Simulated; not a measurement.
Theory: DFT PBE, scalar-relativistic, plane waves, PAW. Settings: cutoff 420 eV, Γ-centred meshes spaced at most about 0.3 Å⁻¹, and about 0.25 Å⁻¹ or finer for metals (2π included), Gaussian smearing. No spin polarisation.

Temperature and zero-point effects are left out.

Compare these two cells of TaNb3F2, each relaxed at this level.

1.

```yaml
crystal:
  lattice:
    - [5.52826, 0.00000, 0.00000]
    - [-2.76413, 4.78761, 0.00000]
    - [0.00000, 0.00000, 3.49339]
  atoms:
    - { symbol: Ta, position: [0.00000, 0.00000, 0.00000] }
    - { symbol: Nb, position: [0.50000, 0.00000, 0.50000] }
    - { symbol: Nb, position: [0.50000, 0.50000, 0.50000] }
    - { symbol: Nb, position: [0.00000, 0.50000, 0.50000] }
    - { symbol: F, position: [0.33333, 0.66667, 0.00000] }
    - { symbol: F, position: [0.66667, 0.33333, 0.00000] }
```

2.

```yaml
crystal:
  lattice:
    - [4.40565, 0.00000, 0.00000]
    - [0.00000, 4.40565, 0.00000]
    - [0.00000, 0.00000, 5.57544]
  atoms:
    - { symbol: Ta, position: [0.00000, 0.00000, 0.00000] }
    - { symbol: Nb, position: [0.00000, 0.50000, 0.25238] }
    - { symbol: Nb, position: [0.50000, 0.00000, 0.74762] }
    - { symbol: Nb, position: [0.00000, 0.00000, 0.50000] }
    - { symbol: F, position: [0.50000, 0.50000, 0.50000] }
    - { symbol: F, position: [0.50000, 0.50000, 0.00000] }
```

Question: Which form is favoured at zero pressure, and by what margin per atom?

Answer: Cell 1 is lower, by 216 meV/atom. Cell 1 has space group P6/mmm (No. 191), 15.4 Å³/atom and no gap on its mesh; cell 2 has space group P-4m2 (No. 115), 18.0 Å³/atom and no gap. Counting F atoms around Nb and Ta (those within 1.25 times the shortest such distance or 1.15 times the sum of covalent radii; the shortest distance is added where it is long for a bond; a slash parts the counts of unlike sites), cell 1 has Ta 6 from 3.2 Å, Nb 4 and cell 2 has Ta 4 from 3.1 Å, Nb 4/4 from 3.1 Å. The denser one is the lower, and pressure would at first widen the difference. In cell 1, Ta has 6 F at 3.19 Å, 12 Nb at 3.27 Å and 2 Ta at 3.49 Å; Nb is surrounded by 4 F at 2.37 Å, 4 Nb at 2.76 Å, 4 Ta at 3.27 Å and 2 Nb at 3.49 Å; F is surrounded by 6 Nb at 2.37 Å, 3 Ta at 3.19 Å and 3 F at 3.19 Å. In cell 2, Ta is surrounded by 4 Nb at 2.61 Å, 2 Nb at 2.79 Å and 4 F at 3.12 Å; around Nb on a site of symmetry 2mm lie 2 Nb at 2.60 Å, 4 F at 2.60–2.61 Å and 2 Ta at 2.61 Å; around F on its first site lie 4 Nb at 2.60 Å, 2 F at 2.79 Å and 4 Nb at 3.12 Å; 2 more sites not described. Both come from invented guesses. The lowest form computed isn't among them: it has space group P4/mmm (No. 123), 15.9 Å³/atom and lies 120 meV/atom below the best shown.

Spin–orbit coupling, which can matter for Ta, is left out. A magnetic state wasn't ruled out in cells without spin, among them P6/mmm, P-4m2. Cells relaxed within their symmetry can be saddle points. Some types were kept out of the candidates beforehand, so the set may lack a known form.
